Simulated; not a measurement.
InP3 under strain: Electric field gradients

The cell is a COD entry, relaxed with PBE at fixed cell and then changed (z compressed by 2 %, ions relaxed).

```
In P
1.0
     3.72450    2.15034    3.22910
    -3.72450    2.15034    3.22910
     0.00000   -4.30068    3.22910
In P
2 6
Direct
  0.27662 0.27662 0.27662
  0.72338 0.72338 0.72338
  0.79422 0.23960 0.79422
  0.79422 0.79422 0.23960
  0.23960 0.79422 0.79422
  0.20578 0.76040 0.20578
  0.76040 0.20578 0.20578
  0.20578 0.20578 0.76040
```

Sites (sets of like atoms) are named by element and the number of their first atom in this list.

Method: Kohn–Sham DFT, PBE, plane waves and PAW, scalar-relativistic, 420 eV cutoff, Γ-centred 9×9×9 k-points, Fermi–Dirac smearing 0.05 eV.

V_zz is the principal component of the electric field gradient with the largest magnitude, η = (V_xx − V_yy)/V_zz and C_Q = eQV_zz/h.

¹¹⁵In: I = 9/2, Q = 772.0 mb. Nuclear quadrupole moments: year-2017 set (Pyykkö).

Task: Which values are expected at the nuclei?

Result: 

| site | atoms (order as listed) | first shell | V_zz (10²¹ V/m²) | η | C_Q (MHz) |
| --- | --- | --- | --- | --- | --- |
| In | 1, 2 | 6 P at 2.63–2.86 Å | 5.85 | 0.00 | 109 |
| P | 3, 4, 5, 6, 7, 8 | 2 P at 2.21 Å, 1 In at 2.63 Å; also 1 In at 2.86 Å | -5.12 | 0.80 | – |

An axis of threefold or higher order runs through In, so V_zz lies along it and η is zero. The structure holds P–P bonds (2.21 Å).

P has no stable isotope with a ground-state quadrupole moment in the table, so no C_Q is given.

With no gap above 0.1 eV, as in a metal, the gradients can converge slowly in k. Without spin–orbit coupling (the program notes it for In) the gradients can shift by some per cent, and by up to a factor of two, as the program warns.

Cost: the run behind this (8 atoms in its input) took 63 s (wall time) on one thread of Intel Xeon Platinum 8488C (Sapphire Rapids), with a peak memory of 0.75 GiB. Launch command: `dft run input.yaml --threads 1 --pin off --max-ram 3072MiB --backend cpu --events-out ev --progress --plain --runs-dir out`. The host was shared with other jobs. The program was a development build.
